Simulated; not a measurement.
# LuBi: the band gap up the ladder of functionals

The task here is to estimate one member of a computed series from the others.

Code: an electronic-structure code. PAW datasets, plane waves. Values at 0 K without nuclear motion; spin polarisation is off, and the phase may be a hypothetical one.

### Starting point

The cell was relaxed beforehand with r2SCAN.

It is cubic, F-43m (No. 216); conventional cell a = 6.925 Å, 41.51 Å³ an atom. Lu has 4 Bi at 3.00 Å; Bi has 4 Lu at 3.00 Å.

As a file:

```cif
data_structure
_symmetry_space_group_name_H-M 'P 1'
_symmetry_Int_Tables_number 1
_cell_length_a 4.8965
_cell_length_b 4.8965
_cell_length_c 4.8965
_cell_angle_alpha 60.000
_cell_angle_beta 60.000
_cell_angle_gamma 60.000
_cell_volume 83.01
loop_
_atom_site_label
_atom_site_type_symbol
_atom_site_fract_x
_atom_site_fract_y
_atom_site_fract_z
_atom_site_occupancy
Lu1 Lu 0.00000 0.00000 0.00000 1
Bi1 Bi 0.25000 0.25000 0.25000 1
```

Set-up of the first run:

File input.yaml:

```yaml
crystal:
  lattice:
    - [0.0, 3.4623562628, 3.4623562628]
    - [3.4623562628, 0.0, 3.4623562628]
    - [3.4623562628, 3.4623562628, 0.0]
  atoms:
    - { symbol: Lu, position: [0.0, 0.0, 0.0] }
    - { symbol: Bi, position: [0.25, 0.25, 0.25] }
kpoints:
  mp_grid: { grid: [6, 6, 6] }
  band_path:
    path:
      - [[0.0, 0.0, 0.0], [-0.5, -0.5, -1.383349761645e-33], [-0.375, -0.375, 0.25]]
      - [[-0.375, -5.938140942216e-18, 0.375], [0.0, 0.0, 0.0], [-5.542098873704e-18, -5.542098873704e-18, 0.5], [-0.5, -0.25, 0.25], [-0.5, -0.5, -1.383349761645e-33]]
    npoints: 10
hamiltonian:
  xc: pbe
scf:
  occupations: { method: fermi_dirac, width: 0.02 }
  n_extra_bands: 4
output:
  forces: true
  stress: true
  eigenvalues: true
  write_density: true
  write_potential: true
  elf: true
  volumetric_format: npy
```

Launch:

```console
> dft run input.yaml --threads 2 --pin off --max-ram 2211MiB --backend cpu --events-out ev --progress --plain --runs-dir out
```

Steps of the session up to this table: Band structure with PBE; Single point with r2SCAN; HSE06 at the same geometry; Single point with PBE+SOC; PBE0 at the same geometry; Single point with LDA; DDH-PBE0; HSE06+SOC at the same geometry; Hartree-Fock at the same geometry; r2SCANh.

One table of the session follows, with a row left open; its other results are not shown here.

| level | gap (eV) |
| --- | --- |
| PBE | 1.50 |
| r2SCAN | 1.81 |
| HSE06 | 2.14 |
| PBE+SOC | ? |
| PBE0 | 2.80 |
| LDA | 1.43 |
| DDH-PBE0 | 2.10 |
| HSE06+SOC | 1.76 |
| Hartree-Fock | 7.00 |
| r2SCANh | 2.29 |

Estimate the missing values for PBE+SOC.

As computed: gap (eV): 1.16. In the column «gap (eV)» it is the lowest.

Meshes: PBE 6×6×6, r2SCAN 6×6×6, HSE06 4×4×4, PBE+SOC 6×6×6, PBE0 4×4×4, LDA 6×6×6, DDH-PBE0 4×4×4, HSE06+SOC 4×4×4, Hartree-Fock 4×4×4, r2SCANh 4×4×4

What this shows: The gap runs from 1.16 eV (PBE+SOC) to 7.00 eV (Hartree-Fock). Against HSE06, PBE is short by 0.64 eV, at 70 % of it, and r2SCAN 85 %. PBE0 lies 0.66 eV above HSE06, which differs from it by screening the long-range exchange. The levels disagree on whether the gap is direct.

Caveats from the session: Warnings in the runs' records: stress exchange threshold loose, stress scf threshold loose.

Run times: 10 timed runs behind this (inputs of 2 atoms) needed 2.6 s to 4.3 min of wall time each (median 51 s), on 2 threads of Arm Neoverse V2. Among them: LDA single point, 2.6 s; PBE band structure, 4.8 s; r2SCAN single point, 5.4 s; HSE06 single point, 50 s; PBE0 single point, 51 s; r2SCANh single point, 57 s. The times give a sense of scale, and aren't a controlled comparison. The hosts were shared with other jobs. The program was a development build.
